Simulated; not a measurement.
A crystal relaxed with r2SCAN in a PAW code has space group Cm (No. 8) and a = 11.844 Å, b = 3.270 Å, c = 5.734 Å, β = 118.3°.

```json
{"atom": "Xx", "site": "2a", "x": "0.5081", "y": "0.5000", "z": "0.6844"}
{"atom": "Xx", "site": "2a", "x": "0.7460", "y": "0.0000", "z": "0.0839"}
{"atom": "N", "site": "2a", "x": "0.6910", "y": "0.5000", "z": "0.8886"}
{"atom": "N", "site": "2a", "x": "0.9404", "y": "0.0000", "z": "0.2798"}
{"atom": "Xx", "site": "2a", "x": "0.9932", "y": "0.5000", "z": "0.1555"}
{"atom": "Y", "site": "2a", "x": "0.7441", "y": "0.5000", "z": "0.5695"}
{"atom": "N", "site": "2a", "x": "0.6708", "y": "0.0000", "z": "0.3027"}
{"atom": "N", "site": "2a", "x": "0.9563", "y": "0.5000", "z": "0.7855"}
```

r2SCAN gives an indirect gap of 2.99 eV, from L₂ to Γ; the least direct gap is 3.59 eV at Γ. With HSE06 the valence top lies at L₂ and the conduction bottom at Γ, 3.71 eV higher; the smallest vertical gap, at Γ, is 4.28 eV. PBE gives an indirect gap of 2.49 eV, from L₂ to Γ; the least direct gap is 3.05 eV at Γ. Meshes: r2SCAN 8×8×6, HSE06 6×6×4, PBE 8×8×6. r2SCAN's ε∞ is a tensor with principal values 4.8, 5.1, 5.2.

Problem. Which element is Xx?
A. Tl
B. Ga
C. B
D. Al

Solution. D. Xx is Al: YAl3N4 as one 8-atom ordering (Cm) on the wurtzite lattice. Around Al lie 4 N at 1.91–2.06 Å; around Al lie 4 N at 1.85–2.03 Å; around N lie 3 Al at 1.91 Å and 1 Y at 2.20 Å; around N lie 4 Al at 2.00–2.06 Å; around Al lie 4 N at 1.86–2.00 Å; around Y lie 4 N at 2.12–2.21 Å; around N lie 2 Al at 1.85–1.86 Å and 2 Y at 2.12 Å; around N lie 3 Al at 1.93–1.95 Å and 1 Y at 2.21 Å.

(Calculated; spin-unpolarised; the phase may be known or hypothetical.)

The meshes of the hybrids are coarse, so their gaps aren't converged to the digits shown.

Run times: 7 timed runs behind this (inputs of 8 atoms) took 4.6 s to 1.9 min of wall time each (median 29 s), on 4 threads of Intel Xeon 6975P-C (Granite Rapids). For example: PBE band structure, 4.6 s; r2SCAN single point, 8.2 s; r2SCAN relaxation, 23 s; PBE relaxation, 29 s; HSE06 single point, 1.8 min. Launch command: `dft run input.yaml --threads 4 --pin off --max-ram 6451MiB --backend cpu --events-out ev --progress --plain --runs-dir out`. The times give a sense of scale, and aren't a controlled comparison. The hosts were shared, and the program was a development build.
